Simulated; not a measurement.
Level of theory: DFT PBE, scalar-relativistic, plane waves, PAW. All cells share a 420 eV cutoff and Γ-centred k meshes spaced about 0.3 Å⁻¹ or finer (0.25 for metals, 2π included). Collinear spin where magnetic atoms keep a moment.

All energies are static (0 K, no zero-point motion).

Two forms of IrCl4 were relaxed alike.

A. (ferromagnetic moments up to 1.4 μB)

```cif
data_structure
_symmetry_space_group_name_H-M 'Cmmm'
_symmetry_Int_Tables_number 65
_cell_length_a 7.3529
_cell_length_b 8.3739
_cell_length_c 7.3597
_cell_angle_alpha 90.000
_cell_angle_beta 90.000
_cell_angle_gamma 90.000
_cell_volume 453.16
loop_
_atom_site_label
_atom_site_type_symbol
_atom_site_symmetry_multiplicity
_atom_site_Wyckoff_symbol
_atom_site_fract_x
_atom_site_fract_y
_atom_site_fract_z
_atom_site_occupancy
Ir1 Ir 2 a 0.00000 0.00000 0.00000 1
Cl1 Cl 8 o 0.78502 0.00000 0.78514 1
```

B. (ferromagnetic moments up to 0.9 μB)

```cif
data_structure
_symmetry_space_group_name_H-M 'I4/mmm'
_symmetry_Int_Tables_number 139
_cell_length_a 4.8821
_cell_length_b 4.8821
_cell_length_c 11.9676
_cell_angle_alpha 90.000
_cell_angle_beta 90.000
_cell_angle_gamma 90.000
_cell_volume 285.25
loop_
_atom_site_label
_atom_site_type_symbol
_atom_site_symmetry_multiplicity
_atom_site_Wyckoff_symbol
_atom_site_fract_x
_atom_site_fract_y
_atom_site_fract_z
_atom_site_occupancy
Ir1 Ir 2 a 0.00000 0.00000 0.00000 1
Cl1 Cl 4 e 0.50000 0.50000 0.31170 1
Cl2 Cl 4 c 0.00000 0.50000 0.00000 1
```

Task: Which would you expect to be lower, and how large is the difference?

Result: A is lower, by 41 meV/atom. A has space group Cmmm (No. 65), 45.3 Å³/atom and a gap of 0.63 eV on its mesh; B has space group I4/mmm (No. 139), 28.5 Å³/atom and no gap. Counting Cl atoms around Ir (those within 1.25 times the shortest such distance or 1.15 times the sum of covalent radii, 1.27 where that leaves under three), A has Ir 4 and B has Ir 6. Both come from trial cells of a structure search, whose lowest cell (Cmmm, 28.0 Å³/atom) lies 231 meV/atom below the lower of the two.

Weakly bound directions are ill-defined at this level, which has no dispersion term (Cmmm, I4/mmm), and this can change margins and order among such cells. These runs have no spin–orbit coupling, which can matter for Ir. Kohn–Sham gaps at this level usually fall short of measured ones. The magnetic state reached may not be the lowest. Cells relaxed within their symmetry can be saddle points. Some types were kept out of the candidates beforehand, so the set may lack a known form.

Time and hardware: 3 of the runs behind this (PBE cell relaxation; inputs of 5 atoms) took 3.1 to 4.3 min of wall time each, on one thread of Intel Xeon 6975P-C (Granite Rapids). Launch command: `dft run input.yaml --threads 1 --pin off --max-ram 2560MiB --backend cpu --events-out ev --progress --plain --runs-dir out`. The hosts were shared, so the times are rough. The program was a development build.
